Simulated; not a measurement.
A trial form of MoBr₃

Computed with DFT PBE, scalar-relativistic, plane waves, PAW. Cutoff 420 eV, Gaussian smearing, Γ-centred meshes. Cell and atoms relax first on a coarse mesh and then on a finer one. In between, the cell is made exact in the group found at 0.06 Å. In metals the finer mesh still leaves noise of several meV/atom or more. The steps can't lower the symmetry of their start. Collinear spin, starting moments Mo 1.0 μB.

Recipe of this trial structure of MoBr₃: random cell by space group and Wyckoff sites (I4/mmm, No. 139). Its size is a rough estimate.

```cif
data_structure
_symmetry_space_group_name_H-M 'I4/mmm'
_symmetry_Int_Tables_number 139
_cell_length_a 4.9352
_cell_length_b 4.9352
_cell_length_c 10.4814
_cell_angle_alpha 90.000
_cell_angle_beta 90.000
_cell_angle_gamma 90.000
_cell_volume 255.29
loop_
_atom_site_label
_atom_site_type_symbol
_atom_site_symmetry_multiplicity
_atom_site_Wyckoff_symbol
_atom_site_fract_x
_atom_site_fract_y
_atom_site_fract_z
_atom_site_occupancy
Mo1 Mo 2 b 0.50000 0.50000 0.00000 1
Br1 Br 4 d 0.00000 0.50000 0.25000 1
Br2 Br 2 a 0.00000 0.00000 0.00000 1
```

Formation energies are uncorrected and refer to the elements' standard structures at the same level. The references include crystalline Br.

Question: Which structure results?

Answer: The symmetry goes from I4/mmm (No. 139) to Fm-3m (No. 225). The end has the BiF3 (D0_3) type. The volume per atom shrinks by 28.0 %, from 31.9 to 23.0 Å³. The shortest distance goes from 3.49 Å (Mo–Br and Br–Br) to 3.10 Å (Mo–Br and Br–Br). The energy falls by about 0.33 eV/atom (the start's value is from the coarse mesh). The end is written in a standard setting, so origin, axes and order of atoms can differ from the start's. Conventional cell: a = 7.163 Å. Around Mo lie 8 Br at 3.10 Å and 6 Br at 3.58 Å; around Br on a site of symmetry -43m lie 4 Br at 3.10 Å, 4 Mo at 3.10 Å and 6 Br at 3.58 Å; Br on a site of symmetry m-3m is surrounded by 8 Br at 3.10 Å and 6 Mo at 3.58 Å.

```
Mo Br
1.0
     0.00000    3.58161    3.58161
     3.58161    0.00000    3.58161
     3.58161    3.58161    0.00000
Mo Br
1 3
Direct
  0.50000 0.50000 0.50000
  0.75000 0.75000 0.75000
  0.25000 0.25000 0.25000
  0.00000 0.00000 0.00000
```

Question: Give its energy and gap.

Answer:

| Quantity | Value |
| --- | --- |
| Formation energy | +0.63 eV/atom |
| Gap on the 12×12×12 mesh of the 4-atom cell | 0 eV (a metal) |
| Net moment per atom | 0.75 μB |
| Moment by site | Mo 3.0; Br -0.1 (×3) μB |

It can't be a ground state, since the elements alone are lower.

The last run used collinear spin and Gaussian smearing of 0.10 eV. The reference form of Br is held partly by dispersion forces, which this level lacks. Another magnetic order may lie lower. Symmetry constrained the relaxation, so the result can be a saddle point. Site moments count only spheres around the atoms; the net moment includes the space between them.

Wall time of the runs with 4 atoms in the input, where recorded: PBE single point, 32 s; PBE cell relaxation (2 runs), 2.2 to 4.2 min each. They ran on one thread of Intel Xeon at 2.5 GHz (Skylake/Cascade Lake). Launch command: `dft run input.yaml --threads 1 --pin off --max-ram 2560MiB --backend cpu --events-out ev --progress --plain --runs-dir out`. This isn't a like-for-like benchmark. The hosts were shared, so the times are rough. The program was a development build.
